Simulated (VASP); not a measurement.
# RbCdF3 in VASP: one cell, several levels of theory, part 2 of 2

The system is RbCdF3 (cubic perovskite), a generated structure that needn't be the ground state.

VASP 6.6.1, plane waves, PAW. Earlier steps stand in the parts before.

### Step 3. r2SCAN at this geometry

INCAR reads:

```
ENCUT = 520.000000
SIGMA = 0.010000
EDIFF = 1.00e-07
ALGO = Normal
METAGGA = R2SCAN
PREC = Accurate
IBRION = -1
ISIF = 2
ISMEAR = 0
NBANDS = 29
NELM = 120
NSW = 0
LASPH = .TRUE.
LCHARG = .FALSE.
LWAVE = .FALSE.
LREAL = .FALSE.
```

KPOINTS reads:

```
KPOINTS created by Atomic Simulation Environment
0
Gamma
6 6 6
0 0 0
```

KPOINTS_OPT reads:

```
special points
5
Reciprocal
0.0000000000 0.0000000000 0.0000000000 1
0.0000000000 0.5000000000 0.0000000000 1
0.5000000000 0.5000000000 0.0000000000 1
0.5000000000 0.5000000000 0.5000000000 1
0.4479170000 -0.5000000000 -0.5000000000 1
```

POSCAR reads:

```
Rb Cd F
 1.0000000000000000
     4.1938613730999998    0.0000000000000000    0.0000000000000000
     0.0000000000000000    4.1938613730999998    0.0000000000000000
     0.0000000000000000    0.0000000000000000    4.1938613730999998
 Rb  Cd  F
   1   1   3
Cartesian
  0.0000000000000000  0.0000000000000000  0.0000000000000000
  2.0969306865499999  2.0969306865499999  2.0969306865499999
  2.0969306865499999  2.0969306865499999  0.0000000000000000
  2.0969306865499999  0.0000000000000000  2.0969306865499999
  0.0000000000000000  2.0969306865499999  2.0969306865499999
```

Run with:

```
> mpirun -np 1 vasp_std
```

Printed to the terminal (iteration lines stand in OSZICAR):

```text
POSCAR found type information on POSCAR RbCdF
 POSCAR found :  3 types and       5 ions
 -----------------------------------------------------------------------------
|                                                                             |
|                                                                             |
|     You enforced a specific xc type in the INCAR file but a different       |
|     I HOPE YOU KNOW WHAT YOU ARE DOING!                                     |
|                                                                             |
 -----------------------------------------------------------------------------

 LDA part: xc-table for (None), standard interpolation
 POSCAR, INCAR and KPOINTS ok, starting setup
 FFT: planning ... GRIDC
 FFT: planning ... GRID_SOFT
 FFT: planning ... GRID
 WAVECAR not read
 entering main loop
 Start KPOINTS_OPT (optional k-point list driver)
k-point batch [1-5\5]
```

OSZICAR:

```text
N       E                     dE             d eps       ncg     rms          rms(c)
DAV:   1     0.276128190685E+03    0.27613E+03   -0.24010E+04  1160   0.147E+03
DAV:   2    -0.542660657955E+02   -0.33039E+03   -0.32135E+03  1302   0.364E+02
DAV:   3    -0.712471566942E+02   -0.16981E+02   -0.16899E+02  1414   0.881E+01
DAV:   4    -0.716401342850E+02   -0.39298E+00   -0.39232E+00  1719   0.102E+01
DAV:   5    -0.716420618057E+02   -0.19275E-02   -0.19275E-02  1336   0.698E-01    0.158E+01
DAV:   6    -0.561331393212E+02    0.15509E+02   -0.60224E+00  1548   0.355E+01    0.145E+01
DAV:   7    -0.561907690158E+02   -0.57630E-01   -0.29333E+00  1291   0.120E+01    0.797E+00
DAV:   8    -0.562538780536E+02   -0.63109E-01   -0.62167E-01  1324   0.847E+00    0.272E+00
DAV:   9    -0.562088313206E+02    0.45047E-01   -0.17934E-01  1299   0.377E+00    0.272E-01
DAV:  10    -0.562111904635E+02   -0.23591E-02   -0.25310E-02  1277   0.121E+00    0.273E-01
DAV:  11    -0.562110620517E+02    0.12841E-03   -0.23656E-03  1248   0.389E-01    0.667E-02
DAV:  12    -0.562110886899E+02   -0.26638E-04   -0.36584E-04  1296   0.192E-01    0.294E-02
DAV:  13    -0.562110863565E+02    0.23334E-05   -0.27408E-05  1381   0.489E-02    0.104E-02
DAV:  14    -0.562110856459E+02    0.71058E-06   -0.32151E-06  1361   0.131E-02    0.438E-03
DAV:  15    -0.562110855047E+02    0.14127E-06   -0.10426E-06  1367   0.854E-03    0.237E-03
DAV:  16    -0.562110853870E+02    0.11763E-06   -0.58204E-08   715   0.299E-03    0.725E-04
DAV:  17    -0.562110853889E+02   -0.19227E-08   -0.20020E-08   700   0.119E-03
   1 F= -.56211085E+02 E0= -.56211085E+02  d E =-.417984E-19
       N       E                     dE             ncg
DAV:   1     0.976095656632E+03   -0.57728E+04      290
DAV:   2    -0.659449401176E+03   -0.16355E+04      352
DAV:   3    -0.746750897894E+03   -0.87301E+02      348
DAV:   4    -0.748742759971E+03   -0.19919E+01      448
DAV:   5    -0.748751444864E+03   -0.86849E-02      315
DAV:   6    -0.748751551010E+03   -0.10615E-03      421
DAV:   7    -0.748751551356E+03   -0.34653E-06      297
DAV:   8    -0.748751551359E+03   -0.33474E-08      237
```

From OUTCAR:

```text
k-points           NKPTS =     20   k-points in BZ     NKDIM =     20   number of bands    NBANDS=     29

   NELECT =      42.0000    total number of electrons

   dimension x,y,z NGX =    32 NGY =   32 NGZ =   32
   dimension x,y,z NGXF=    64 NGYF=   64 NGZF=   64

  energy-cutoff  :      520.00
  volume of cell :       73.76
      direct lattice vectors                 reciprocal lattice vectors
     4.193861373  0.000000000  0.000000000     0.238443742  0.000000000  0.000000000
     0.000000000  4.193861373  0.000000000     0.000000000  0.238443742  0.000000000
     0.000000000  0.000000000  4.193861373     0.000000000  0.000000000  0.238443742

 k-points in reciprocal lattice and weights: KPOINTS created by Atomic Simulation Env
   0.00000000  0.00000000  0.00000000       0.005
   0.16666667  0.00000000  0.00000000       0.028
   0.33333333  0.00000000  0.00000000       0.028
   0.50000000  0.00000000  0.00000000       0.014
   0.16666667  0.16666667  0.00000000       0.056
   0.33333333  0.16666667  0.00000000       0.111
   0.50000000  0.16666667  0.00000000       0.056
   0.33333333  0.33333333  0.00000000       0.056
[... 12 more k-points ...]

 E-fermi :  -0.1163

 k-point     1 :       0.0000    0.0000    0.0000
  band No.  band energies     occupation
      1     -25.5379      2.00000
      2     -23.4834      2.00000
      3     -23.2047      2.00000
      4     -23.2047      2.00000
      5      -9.0901      2.00000
      6      -9.0901      2.00000
      7      -9.0901      2.00000
      8      -5.6481      2.00000
      9      -5.6481      2.00000
     10      -5.6481      2.00000
     11      -4.9708      2.00000
     12      -4.9708      2.00000
     13      -4.7116      2.00000
     14      -4.7116      2.00000
     15      -4.7116      2.00000
     16      -3.1554      2.00000
     17      -3.1554      2.00000
     18      -3.1554      2.00000
     19      -2.8757      2.00000
     20      -2.8757      2.00000
     21      -2.8757      2.00000
     22       3.8514      0.00000
     23       7.7308      0.00000
     24       7.7308      0.00000
     25      10.2131      0.00000
     26      10.8795      0.00000
     27      10.8795      0.00000
     28      10.8795      0.00000
     29      13.9383      0.00000

 k-point     2 :       0.1667    0.0000    0.0000
  band No.  band energies     occupation
      1     -25.5184      2.00000
      2     -23.4764      2.00000
      3     -23.2045      2.00000
      4     -23.2043      2.00000
      5      -9.0948      2.00000
      6      -9.0696      2.00000
      7      -9.0696      2.00000
      8      -6.1796      2.00000
      9      -5.7499      2.00000
     10      -5.7499      2.00000
     11      -5.6465      2.00000
     12      -4.9705      2.00000
     13      -4.6955      2.00000
     14      -4.6955      2.00000
     15      -3.7951      2.00000
     16      -3.2052      2.00000
     17      -3.1137      2.00000
     18      -3.1137      2.00000
     19      -2.8487      2.00000
     20      -2.8487      2.00000
     21      -2.7845      2.00000
     22       4.3742      0.00000
     23       7.9663      0.00000
     24       8.0568      0.00000
     25      10.2778      0.00000
     26      10.7948      0.00000
     27      10.7948      0.00000
     28      10.9343      0.00000
     29      14.0204      0.00000

 k-point     3 :       0.3333    0.0000    0.0000
  band No.  band energies     occupation
      1     -25.4782      2.00000
      2     -23.4775      2.00000
      3     -23.2021      2.00000
      4     -23.1876      2.00000
      5      -9.1038      2.00000
      6      -9.0279      2.00000
      7      -9.0279      2.00000
      8      -7.1895      2.00000
      9      -5.9171      2.00000
     10      -5.9171      2.00000
     11      -5.6432      2.00000
     12      -4.9697      2.00000
     13      -4.6988      2.00000
     14      -4.6988      2.00000
     15      -3.6976      2.00000
     16      -3.3021      2.00000
     17      -3.1114      2.00000
     18      -3.1114      2.00000
     19      -2.7126      2.00000
     20      -2.7126      2.00000
     21      -2.2655      2.00000
     22       5.6769      0.00000
     23       8.2947      0.00000
     24       8.4738      0.00000
     25      10.6492      0.00000
     26      10.6492      0.00000
     27      10.8889      0.00000
     28      11.0527      0.00000
     29      14.1678      0.00000

 k-point     4 :       0.5000    0.0000    0.0000
  band No.  band energies     occupation
      1     -25.4575      2.00000
      2     -23.4856      2.00000
      3     -23.2007      2.00000
      4     -23.1719      2.00000
      5      -9.1085      2.00000
      6      -9.0067      2.00000
      7      -9.0067      2.00000
      8      -7.5623      2.00000
      9      -5.9884      2.00000
     10      -5.9884      2.00000
     11      -5.6416      2.00000
     12      -4.9693      2.00000
     13      -4.7119      2.00000
     14      -4.7119      2.00000
     15      -3.7753      2.00000
     16      -3.3492      2.00000
     17      -3.1282      2.00000
     18      -3.1282      2.00000
     19      -2.6267      2.00000
     20      -2.6267      2.00000
     21      -2.0082      2.00000
     22       6.8807      0.00000
     23       7.6366      0.00000
     24       8.7510      0.00000
     25      10.5844      0.00000
     26      10.5844      0.00000
     27      11.1170      0.00000
     28      12.5966      0.00000
     29      12.8431      0.00000

[... the tables of k-points 5 to 20 left out ...]

  Total        7.4141197      7.4141197      7.4141197      0.0000000      0.0000000     -0.0000000
  in kB      161.0378503    161.0378503    161.0378503      0.0000000      0.0000000     -0.0000000
  external PRESSURE =     161.0378503 kB  Pullay stress =       0.0000000 kB

 POSITION                                       TOTAL-FORCE (eV/Angst)
 -----------------------------------------------------------------------------------
      0.00000      0.00000      0.00000         0.000000      0.000000      0.000000
      2.09693      2.09693      2.09693         0.000000      0.000000      0.000000
      2.09693      2.09693      0.00000         0.000000      0.000000      0.000000
      2.09693      0.00000      2.09693         0.000000      0.000000      0.000000
      0.00000      2.09693      2.09693         0.000000      0.000000      0.000000
 -----------------------------------------------------------------------------------
    total drift:                                0.000000     -0.000000     -0.000000

  FREE ENERGIE OF THE ION-ELECTRON SYSTEM (eV)
  ---------------------------------------------------
  free  energy   TOTEN  =       -56.2110853889 eV

  energy  without entropy=      -56.2110853889  energy(sigma->0) =      -56.21108539
```

Hardware: 1 MPI rank of Intel Xeon Platinum 8488C, shared host.

The levels at the points of KPOINTS_OPT are read from vasprun.xml.

Levels at the named points, in eV from the top of band v (v: the last filled band by count, c: the next):

```
point    v−1      v     c   c+1
    Γ  -2.70  -2.70  4.03  7.91
    X  -2.45  -1.83  7.06  7.81
    M  -2.47   0.00  7.85  9.58
    R   0.00   0.00  7.96  7.96
```

The r2SCAN gap is 4.03 eV and indirect (R to Γ), with 6.73 eV as the least direct one. The pressure is 16.10 GPa; the forces vanish within 0.01 eV/Å.

### Step 4. Results

The summary covers parts 1 to 2.

```
 level  gap (eV)  pressure (GPa)  unnamed: gap (eV)  unnamed: pressure (GPa)
   PBE      3.31           19.71              3.35                   18.57
r2SCAN      4.03           16.10              4.08                   14.78
```

**Reading.** The gap spans 3.31 eV (PBE) to 4.03 eV (r2SCAN). The pressure is highest with PBE (19.7 GPa) and lowest with r2SCAN (16.1 GPa), which orders the cells that they would relax to. The two programs agree on the gap within 0.06 eV, far less than the spread between functionals. Each program uses its own PAW datasets and cutoff. VASP's cell holds 42 valence electrons and the unnamed code's 50.

Wall times with 5 atoms in the input: PBE single point, 32 s; r2SCAN single point, 85 s. They ran on one MPI rank of Intel Xeon Platinum 8488C. This isn't a like-for-like benchmark. The machines were shared with other jobs.
